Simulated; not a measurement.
**Two states of MgCrF₆**

```
Cr F Mg
1.0
     5.02114   -0.00100   -0.00838
    -2.51144    4.34044   -0.00091
    -0.00664   -2.89836    4.32668
Cr F Mg
1 6 1
Direct
  0.98790 0.96642 0.98859
  0.26684 0.91859 0.77021
  0.84859 0.10000 0.73038
  0.65064 0.51563 0.73640
  0.74515 0.11097 0.23044
  0.18354 0.94881 0.27516
  0.34643 0.47358 0.22867
  0.49048 0.01280 0.50914
```

The numbers come from plane-wave PAW DFT: r2SCAN, with U_eff = 3.37 eV on Cr d (all-electron-ortho-atomic projectors), 500 eV, 5×5×4 (shifted by 0.5, 0.5, 0 steps) k points, cold occupations (width 0.2581 eV). Nothing was relaxed.

State A: no moments (no spin polarisation). State B: Cr1 up (collinear spin).

Compare the two self-consistent states.

State B is lower by 257.7 meV an atom at zero smearing.

```json
{"state": "A", "free energy (meV/atom)": "257.7", "largest moment in a small sphere (μB)": "0.00", "net moment (μB/cell)": "0.00", "gap on mesh (eV)": "1.33", "pressure (GPa)": "2.0", "largest force (eV/Å)": "3.82"}
{"state": "B", "free energy (meV/atom)": "0.0", "largest moment in a small sphere (μB)": "1.64", "net moment (μB/cell)": "2.00", "gap on mesh (eV)": "1.44", "pressure (GPa)": "2.8", "largest force (eV/Å)": "4.76"}
```

Origin: a strained cell with displaced atoms, so it need not be a known compound. Caveats: an odd or shifted mesh can miss the band edges, so this level's true gap may be smaller; atoms or cell far from equilibrium; wide smearing.

Cost: of two timed runs behind this (inputs of 8 atoms), the shorter took 99 s of wall time and the longer 4.9 min, on one thread (processor not recorded). The program was a development build.
